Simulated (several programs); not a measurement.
# Many methods on one cell: MoOS (Janus 2H monolayer)

MoOS (Janus 2H monolayer), relaxed with r2SCAN in the unnamed code, was computed with several methods. The sheet's in-plane cell has a = 2.991 Å, b = 2.991 Å (γ = 120.0°), and its outermost atoms lie 2.76 Å apart along the normal. Around Mo lie 3 O at 2.07 Å and 3 S at 2.37 Å; around O lie 3 Mo at 2.07 Å; around S lie 3 Mo at 2.37 Å. The cell comes from a prototype generator: it can be a known phase or a hypothetical one. Spin polarisation is off.

```
Mo O S
1.0
     2.99082    0.00000    0.00000
    -1.49541    2.59013    0.00000
     0.00000    0.00000   29.95237
Mo O S
1 1 1
Direct
  0.33333 0.66667 0.30583
  0.66667 0.33333 0.34384
  0.66667 0.33333 0.25177
```
Two periodic directions, a and b.

Gaps and times are for a single point on this cell. Times are rough, from shared hosts (AMD EPYC 7R43 64-Core Processor; Arm Neoverse V1; Intel Xeon Platinum 8259CL CPU @ 2.50GHz), and each method has its own mesh and cell size. PM6 (MOPAC), PM7 (MOPAC), GFN1-xTB (tblite), GFN2-xTB (tblite) treat a cluster of cells at its zone centre, which samples few k points: where these miss a band edge, the gap comes out too large for that reason alone. Gaps from k meshes are read at a limited set of points (mesh, symmetry points, PBE's band edges), so each method's own least gap may be somewhat smaller. xTB and the PM methods were fitted mostly to molecules, and can miss a solid's gap by electronvolts. Minimal bases can be far off for gaps. Times of the plane-wave rungs are withheld (a dash), since they come from other jobs, hosts and meshes; the meshes of hybrids and Hartree-Fock don't converge their gaps to the digits shown. GLLB-SC's gap includes the derivative discontinuity. d marks a direct gap, i an indirect one (no mark: not told apart).

```tsv
method	kind	gap (eV)	atoms computed	processor time
GFN1-xTB (tblite)	tight binding	1.87	cluster	–
GFN2-xTB (tblite)	tight binding	1.60	cluster	–
light PBE (260 eV, its own mesh)	light plane-wave	1.05 i	3	3.5 s
PM7 (MOPAC)	semi-empirical	2.39	cluster	–
LDA	semilocal	1.06 i	3	–
PBE	semilocal	1.07 i	3	–
PBE/single zeta (GPAW)	small basis	0.43 i	3	–
r2SCAN	semilocal	1.17 i	3	–
GLLB-SC (GPAW)	model potential	1.65	3	–
PBE+SOC	semilocal	1.07 i	3	–
PM6 (MOPAC)	semi-empirical	3.58	cluster	–
HSE06	hybrid	1.62 i	3	–
PBE0	hybrid	2.30 i	3	–
r2SCANh	hybrid	1.65 i	3	–
Hartree-Fock	exact exchange	6.47 i	3	–
HSE06+SOC	hybrid	1.61 i	3	–
```

Against HSE06 (1.62 eV) the nearest gap at the points sampled is that of HSE06+SOC (-0.01 eV) and the farthest that of Hartree-Fock (+4.85 eV). HSE06 is only a yardstick of convenience, and nearness to it can be luck.

Only the rows marked +SOC include spin-orbit coupling.
